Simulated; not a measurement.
# ThCuSi (BaPtSb-type structure)

The computed numbers are results of PBEsol, scalar-relativistic (no spin polarisation) in a plane-wave PAW code at 420 eV, 10×10×8 k-mesh, Gaussian smearing of 0.05 eV. The datasets are the program's generated set soft_2.

```
Th Cu Si
1.0
     4.07169    0.00000    0.00000
    -2.03584    3.52618    0.00000
     0.00000    0.00000    4.08783
Th Cu Si
1 1 1
Direct
  0.00000 0.00000 0.00000
  0.66667 0.33333 0.50000
  0.33333 0.66667 0.50000
```

This is a trial structure made by placing the elements on a prototype's sites, so it needn't be the stable form.

The run above is the reference. The same cell was run again with other input settings; several of them aren't fit for production, so the rows show the settings' effect and aren't properties of the material.

```tsv
keys changed	outcome	ΔE (meV/atom)	P (GPa)	gap on the mesh (eV)	cell moment (μB)	largest force component (eV/Å)	SCF iterations	rough core-seconds	new warnings
none (reference)	converged	0.0	0.0	metal	–	0.000	–	–	–
kpoints.mp_grid.grid: [10, 10, 8] → [7, 7, 5]	converged	-6.6	-0.2	metal	–	0.000	7	9	–
scf.mixing.preconditioner: "kerker_dos"	converged	0.0	0.0	metal	–	0.000	9	17	–
```

ΔE is the energy with the smearing extrapolated to zero. It is left out where the change alters the Hamiltonian or the spin treatment. The varied runs start from atomic densities (corrected by the program's trained start where that serves), with the default search for lower states unless a row changes it.

What happens with these changes: hamiltonian.hubbard: {"sites": [{"species": "Th", "l": "f", "u_eff": 1.0}], "double_counting": "fll"}?

outcome converged, P (GPa) 0.6, gap on the mesh (eV) metal, largest force component (eV/Å) 0.000, SCF iterations 13, rough core-seconds 40, new warnings filled band counts differ across k points.

What happens with these changes: scf.occupations.width: 0.05 → 0.1; crystal.symmetry: {"detect": false}; scf.n_extra_bands: 32?

outcome converged, ΔE (meV/atom) -0.3, P (GPa) 0.0, gap on the mesh (eV) metal, largest force component (eV/Å) 0.000, SCF iterations 7, rough core-seconds 140.

Changing scf.mixing.preconditioner only steers the path to self-consistency, so the energy stays within 0.5 meV/atom.

1 further run (cut off, refused for memory, with changed atoms or starts, or in doubt) is left out.

Of the reference: Scalar-relativistic only: spin–orbit splittings of the heavy atoms' levels are missing. The cell is a metal with an odd number of electrons, and spin polarisation wasn't tried.
